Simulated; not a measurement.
Here is a calculation.

File input.yaml:

```yaml
crystal:
  lattice:
    - [3.38139041, 0.0, 0.0]
    - [0.0, 3.38139041, 0.0]
    - [0.0, 0.0, 3.38139041]
  atoms:
    - { symbol: Hg, position: [0.5, 0.5, 0.5] }
    - { symbol: O, position: [0.0, 0.0, 0.0] }
hamiltonian:
  xc: pbe
  pseudopotentials: { kind: paw }
kpoints:
  mp_grid: { grid: [8, 8, 8] }
scf:
  occupations: { method: fermi_dirac, width: 0.05 }
output:
  forces: true
  stress: true
  eigenvalues: true
relax:
  f_tol: 0.01
  max_steps: 40
```

Potentials or basis: built-in PAW.

Run with:

```bash
$ dft run input.yaml --threads 2 --pin off --max-ram 5632MiB --backend cpu --events-out ev --progress --plain --runs-dir out
```

Question: What does it give for the band gap on the k mesh?

Answer: None (metal or under the smearing width).

Final structure:
```
CELL_PARAMETERS angstrom
3.38139 0.00000 0.00000
0.00000 3.38139 0.00000
0.00000 0.00000 3.38139
ATOMIC_POSITIONS crystal
Hg 0.50000 0.50000 0.50000
O 0.00000 0.00000 0.00000
```

Caveat: the relaxation stopped at its first step, so nothing moved. The run has no spin-orbit coupling, so splittings on Hg are missing.

Cost: the PBE relaxation behind this (2 atoms in its input) took 0.76 s of wall time on 2 threads of Arm Neoverse V2, with a peak memory of 0.29 GiB. The host was shared with other jobs. The program was a development build.
